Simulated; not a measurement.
# Field gradients at the nuclei in Ta2C

The cell is a COD entry, its atoms then relaxed with PBE in this cell.

```
Ta C
1.0
     3.10590    0.00000    0.00000
    -1.55295    2.68979    0.00000
     0.00000    0.00000    4.94640
Ta C
2 1
Direct
  0.33333 0.66667 0.25352
  0.66667 0.33333 0.74648
  0.00000 0.00000 0.00000
```

Atom numbers follow the list; atoms alike are taken as one site, whose name carries the number of the first.

All values are calculated (DFT, PBEsol, plane waves and PAW, scalar-relativistic, 420 eV cutoff, Γ-centred 17×17×10 k-points, Fermi–Dirac smearing 0.05 eV), not measured.

V_zz is the principal component of the electric field gradient with the largest magnitude, η = (V_xx − V_yy)/V_zz and C_Q = eQV_zz/h.

Ta-181: I = 7/2, Q = 3170 mb. Nuclear quadrupole moments: year-2017 set (Pyykkö).

(1) Which values are expected at the nuclei?

Results:

(1) 

```csv
site,atoms (order as listed),first shell,"V_xx, V_yy, V_zz (10²¹ V/m²)",η,C_Q (MHz)
Ta,"1, 2",3 C at 2.19 Å,"4.18, 4.18, -8.36",0.00,-641
C,3,6 Ta at 2.19 Å,"0.00, 0.00, 0.00",–,–
```

An axis of threefold or higher order runs through Ta, so V_zz lies along it and η is zero.

C has no stable isotope with a ground-state quadrupole moment in the table, so no C_Q is given.

With no gap above 0.1 eV, as in a metal, the gradients can converge slowly in k. Without spin–orbit coupling the gradients at and beside Ta can be off by some per cent, at some sites by more.

Cost: the run behind this (3 atoms in its input) took 16 s of wall time on one thread of Intel Xeon Platinum 8259CL (Skylake/Cascade Lake), with a peak memory of 0.57 GiB. Launch command: `dft run input.yaml --threads 1 --pin off --max-ram 3072MiB --backend cpu --events-out ev --progress --plain --runs-dir out`. The host was shared, and the program was a development build.
